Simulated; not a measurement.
Two free-standing sheets computed with a plane-wave code: BeTe (honeycomb monolayer, relaxed with r2SCAN, a = 4.023 Å); ZnSe (honeycomb monolayer, relaxed with r2SCAN, a = 4.054 Å). Levels count from the vacuum; they are Kohn-Sham or hybrid levels of free sheets, without interface dipoles, strain from stacking or quasiparticle shifts. All cells are non-magnetic, without nuclear motion, and some may be hypothetical.

| level | BeTe valence top (eV) | BeTe conduction bottom (eV) | ZnSe valence top (eV) | ZnSe conduction bottom (eV) |
| --- | --- | --- | --- | --- |
| PBE | -5.74 | -2.69 | -5.94 | -4.07 |
| r2SCAN | -5.99 | -2.40 | -6.19 | -3.73 |
| HSE06 | -6.28 | -2.35 | -6.54 | -3.45 |
| HSE06+SOC | -6.26 | -2.35 | -6.41 | -3.45 |
| PBE0 | -6.64 | -2.00 | -6.89 | -3.15 |

**Question.** Work out the band offsets of the pair with HSE06+SOC.

**Answer.** Valence offset: -6.26 − (-6.41) = 0.15 eV, with BeTe on top. Conduction offset: |-2.35 − (-3.45)| = 1.10 eV, with ZnSe lower.

**Question.** Which type of alignment is that, and where do carriers collect?

**Answer.** Type II: holes collect in BeTe and electrons in ZnSe, across an interlayer gap of -3.45 − (-6.26) = 2.81 eV. All levels in the table give this type.

**Question.** What is the lattice mismatch?

**Answer.** (4.054 − 4.023)/4.023 = +0.8 %, small enough for a commensurate stack with little strain.

**Question.** Do the edges of ZnSe straddle the water redox levels at pH 0, −4.44 and −5.67 eV?

**Answer.** The conduction bottom, -3.45 eV, lies 0.99 eV above H⁺/H₂, and the valence top, -6.41 eV, 0.74 eV below O₂/H₂O: yes, before overpotentials and solvation.

Only the levels marked +SOC include spin-orbit coupling.

The meshes of the hybrids are coarse, so their gaps aren't converged to the digits shown.

For some runs the program warns that the potential is rough where the density is thin, which bears on empty states near the vacuum.

Run times: 14 timed runs behind this (inputs of 2 atoms) took 6 to 62 s of wall time each (median 39 s), on 2 threads of AMD EPYC 7R13 (Zen 3), plus one NVIDIA H100 GPU for 10 of the runs. Among them: PBE band structure (2 runs), 6 to 6.8 s each on 2 threads; r2SCAN relaxation (2 runs), 18 to 51 s each on one NVIDIA H100 GPU, with 2 threads; PBE relaxation (2 runs), 39 to 40 s each on one NVIDIA H100 GPU, with 2 threads; PBE0 single point (2 runs), 41 to 44 s each on one NVIDIA H100 GPU, with 2 threads. This isn't a like-for-like benchmark. The hosts were shared, so the times are rough. The program was a development build.
